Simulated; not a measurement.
The calculation used DFT PBE, scalar-relativistic, plane waves, PAW. All cells share a 420 eV cutoff and Γ-centred k meshes spaced at most about 0.3 Å⁻¹ (about 0.25 or finer for metals, 2π included). No spin polarisation.

These are static total energies at zero pressure.

Question: Order these relaxed structures of Ag2PdS2 by energy, lowest first, with the energy over the lowest of them.
A.

```
CELL_PARAMETERS angstrom
3.45130 0.00000 0.00000
-1.72565 2.98891 0.00000
0.00000 0.00000 8.88037
ATOMIC_POSITIONS crystal
Ag 0.33333 0.66667 0.61481
Ag 0.66667 0.33333 0.38519
Pd 0.00000 0.00000 0.00000
S 0.66667 0.33333 0.84166
S 0.33333 0.66667 0.15834
```

B.

```
CELL_PARAMETERS angstrom
5.11558 0.00000 0.00000
0.00000 8.30627 0.00000
0.00000 0.00000 4.97730
ATOMIC_POSITIONS crystal
Ag 0.00000 0.68679 0.75071
Ag 0.00000 0.31321 0.75071
Ag 0.50000 0.18679 0.24929
Ag 0.50000 0.81321 0.24929
Pd 0.00000 0.50000 0.26616
Pd 0.50000 0.00000 0.73384
S 0.00000 0.22608 0.24278
S 0.00000 0.77392 0.24278
S 0.50000 0.72608 0.75722
S 0.50000 0.27392 0.75722
```

C.

```
CELL_PARAMETERS angstrom
-2.49253 2.49253 4.38102
2.49253 -2.49253 4.38102
2.49253 2.49253 -4.38102
ATOMIC_POSITIONS crystal
Ag 0.75000 0.25000 0.50000
Ag 0.00000 0.00000 0.00000
Pd 0.25000 0.75000 0.50000
S 0.72744 0.72744 0.00000
S 0.27256 0.27256 0.00000
```

Answer: A (0 meV/atom), C (13 meV/atom), B (50 meV/atom). Forms: A P-3m1; C I-4m2; B Pmmn. Counting S atoms around Ag and Pd (those within 1.25 times the shortest such distance or 1.15 times the sum of covalent radii; a slash parts the counts of unlike sites): A has Ag 3, Pd 6; C has Ag 2/4, Pd 4; B has Ag 4, Pd 2. All come from invented guesses. The lowest form computed isn't among them: it has space group Pnnm (No. 58), 19.4 Å³/atom and lies 112 meV/atom below the best shown.

For metals, differences of a few meV/atom aren't resolved. Cells relaxed within their symmetry can be saddle points. Some candidate types were left out of the draw beforehand, so a known form may be missing.
